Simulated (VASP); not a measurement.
Write the native input for VASP 6.6.1 that does the following.

```
Task                   : relaxation of cell and atoms
Functional             : PBE
Potentials or basis    : VASP PAW PBE potentials, release 64 (Sn_d, Ge_d)
Cutoff                 : 520 eV
k mesh                 : 13 × 13 × 13
Occupations            : gaussian, width 0.1 eV
Spin                   : no spin polarisation
Further INCAR settings : ALGO = Normal; EDIFF = 1e-07; IBRION = 2; POTIM = 0.3; EDIFFG = -0.005; NSW = 60; ISIF = 3
```

The structure of SnGe lies in POSCAR:

```
SnGe                                    
1.0
   -0.0000000000      2.8991085258      2.8991085258
    2.8991085258      0.0000000000      2.8991085258
    2.8991085258      2.8991085258      0.0000000000
  Sn              Ge            
     1     1
Direct
     1.0000000000000000    0.0000000000000000    0.0000000000000000
     0.5000000000000000    0.5000000000000000    0.5000000000000000
```

The cell was built by a generator and needn't be a form met in nature.

These files were run (other wordings do the same):

INCAR

```
ALGO = Normal ; EDIFF = 1E-7
EDIFFG = -0.005 ; ENCUT = 520
GGA = PE ; IBRION = 2
ISIF = 3 ; ISMEAR = 0
LASPH = T ; LCHARG = F
LREAL = F ; LWAVE = F
NELM = 120 ; NSW = 60
POTIM = 0.3 ; PREC = Accurate
SIGMA = 0.1
```

KPOINTS

```
k-points
0
Gamma
  13 13 13
```

Potentials or basis: VASP PAW PBE potentials, release 64 (Sn_d, Ge_d).

Command:

```console
$ cat potpaw_PBE.64/Sn_d/POTCAR potpaw_PBE.64/Ge_d/POTCAR > POTCAR
$ mpirun -np 1 vasp_std > vasp.out
```

Results of the run:

The relaxed volume is 24.38 Å³/atom. The relaxed cell is a = 4.101 Å, b = 4.101 Å, c = 4.101 Å, α = 60.00°, β = 60.00°, γ = 60.00°. The space group after relaxing (to 0.05 Å) is Fm-3m (No. 225) and the energy gained by relaxing is 0.0 meV/atom. The ionic steps are 2. The pressure after relaxing is 0.0 GPa and the band gap on the k mesh is none (metal or under the smearing width).

Wall time 45 s on 1 thread of Intel(R) Xeon(R) 6975P-C (Granite Rapids), with other jobs on the host, peak memory 0.22 GiB.
